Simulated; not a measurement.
# Cu3Pt: a single-point run

Wanted: a converged single-point run for Cu3Pt, and a check of what comes out. The structure is shown as the input types it.

Method: DFT, PBE, PAW with the program's default frozen-core files, fully relativistic files with spin-orbit coupling.

## (1) The system as given

It takes space group Pm-3m (No. 221, cubic). The conventional cell has a = 3.727 Å, b = 3.727 Å, c = 3.727 Å, α = 90.00°, β = 90.00°, γ = 90.00°. Around Cu (site symmetry 4/mmm) lie 8 Cu at 2.64 Å and 4 Pt at 2.64 Å. Around Pt (site symmetry m-3m) lie 12 Cu at 2.64 Å.

As a file:

```xyz
4
Lattice="3.7270 0.0000 0.0000 0.0000 3.7270 0.0000 0.0000 0.0000 3.7270" Properties=species:S:1:pos:R:3 pbc="T T T"
Cu    0.0000    1.8635    1.8635
Cu    1.8635    0.0000    1.8635
Cu    1.8635    1.8635    0.0000
Pt    0.0000    0.0000    0.0000
```

## (2) Input and run

input.yaml reads:

```yaml
crystal:
  lattice:
    - [3.7269669588, 0.0, 0.0]
    - [0.0, 3.7269669588, 0.0]
    - [0.0, 0.0, 3.7269669588]
  atoms:
    - { symbol: Cu, position: [0.0, 0.5, 0.5] }
    - { symbol: Cu, position: [0.5, 0.0, 0.5] }
    - { symbol: Cu, position: [0.5, 0.5, 0.0] }
    - { symbol: Pt, position: [0.0, 0.0, 0.0] }
kpoints:
  mp_grid: { grid: [10, 10, 10] }
  band_path:
    path:
      - [0.0, 0.0, 0.0]
      - [0.0, 0.5, 0.0]
      - [0.5, 0.5, 0.0]
      - [0.0, 0.0, 0.0]
      - [0.5, 0.5, 0.5]
      - [0.0, 0.5, 0.0]
      - [0.5, 0.5, 0.5]
      - [0.5, 0.5, 0.0]
    npoints: 8
scf:
  occupations: { method: fixed }
  max_iter: 60
hamiltonian:
  xc: pbe
  pseudopotentials: { kind: paw_fr }
output:
  forces: true
  stress: true
  eigenvalues: true
magnetization:
  noncollinear: true
  spin_orbit: true
```

Command:

```bash
$ dft run input.yaml --threads 2 --pin off --max-ram 6144MiB --backend cpu --events-out ev --progress --plain --runs-dir out
```

Q: Will this input give a usable result? If not, why, and what should change?

The run converged and reported no error, with warnings (band overlap at count, metallic iterate, unresolved pair at count). Its log warns: «a fill by count may have filled part of one level: at k-index 8 the highest filled band, 17.559176 eV, and the lowest empty band, 17.559176 eV, stand 0.000e0 eV apart ...»

Look at the input: scf.occupations.method is fixed; scf.occupations.width is missing. What could go wrong: fixed occupations where they can't hold. The run converged, but that does not make its result sound.

The test: set scf.occupations.method to fermi_dirac and scf.occupations.width to 0.05.

Two timed runs behind this (inputs of 4 atoms) took 25 s of wall time each, on 2 threads of Intel Xeon 6975P-C (Granite Rapids). The hosts were shared, so the times are rough. The program was a development build.
